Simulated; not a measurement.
This guess for In2GaAs3 is about to be relaxed.

```cif
data_structure
_symmetry_space_group_name_H-M 'P 1'
_symmetry_Int_Tables_number 1
_cell_length_a 4.0432
_cell_length_b 4.0432
_cell_length_c 19.9435
_cell_angle_alpha 90.000
_cell_angle_beta 90.000
_cell_angle_gamma 120.000
_cell_volume 282.35
loop_
_atom_site_label
_atom_site_type_symbol
_atom_site_fract_x
_atom_site_fract_y
_atom_site_fract_z
_atom_site_occupancy
In1 In 0.66667 0.33333 0.16686 1
In2 In 0.66667 0.33333 0.83353 1
In3 In 0.33333 0.66667 0.00020 1
In4 In 0.33333 0.66667 0.33353 1
Ga1 Ga 0.66667 0.33333 0.50020 1
Ga2 Ga 0.33333 0.66667 0.66686 1
As1 As 0.66667 0.33333 0.29164 1
As2 As 0.66667 0.33333 0.62497 1
As3 As 0.66667 0.33333 0.95830 1
As4 As 0.33333 0.66667 0.12497 1
As5 As 0.33333 0.66667 0.45830 1
As6 As 0.33333 0.66667 0.79164 1
```

These are results of DFT PBE, scalar-relativistic, plane waves, PAW, not measurements. Cutoff 420 eV, Gaussian smearing, Γ-centred meshes. Cell and atoms relax first on a coarse mesh and then on a finer one. In between, the cell is made exact in the group found at 0.06 Å. In metals the finer mesh still leaves noise of several meV/atom or more. The steps can't lower the symmetry of their start. No spin polarisation.

A guess keeps its type if space group and coordination stay and the shape of the cell changes little (axis ratios within about 15 %, angles within 6°); the volume may change.

Q: Does it keep its structure type, or change into something else?

A: It keeps its type. The symmetry stays P3m1 (No. 156). The volume per atom grows by 17.5 %, from 23.5 to 27.6 Å³. The shortest distance goes from 2.48 Å (Ga–As and In–As) to 2.50 Å (Ga–As). The ratio c/a of the conventional cell changes by a factor of 1.00. Counting neighbours within 15 % of an atom's shortest distance, the start has As 4, Ga 4, In 4 and the end As 4, Ga 4, In 4.

The last run used a 12×12×2 mesh (in the run's order of axes) for its 12-atom cell and Gaussian smearing of 0.10 eV. A structure relaxed within its symmetry needn't be a true minimum.

Wall time of the runs with 12 atoms in the input, where recorded: PBE single point, 32 s; PBE cell relaxation (2 runs), 3.6 to 17 min each. They ran on one thread of Intel Xeon at 2.5 GHz (Skylake/Cascade Lake). Launch command: `dft run input.yaml --threads 1 --pin off --max-ram 2560MiB --backend cpu --events-out ev --progress --plain --runs-dir out`. The times give a sense of scale, and aren't a controlled comparison. The hosts were shared with other jobs. The program was a development build.
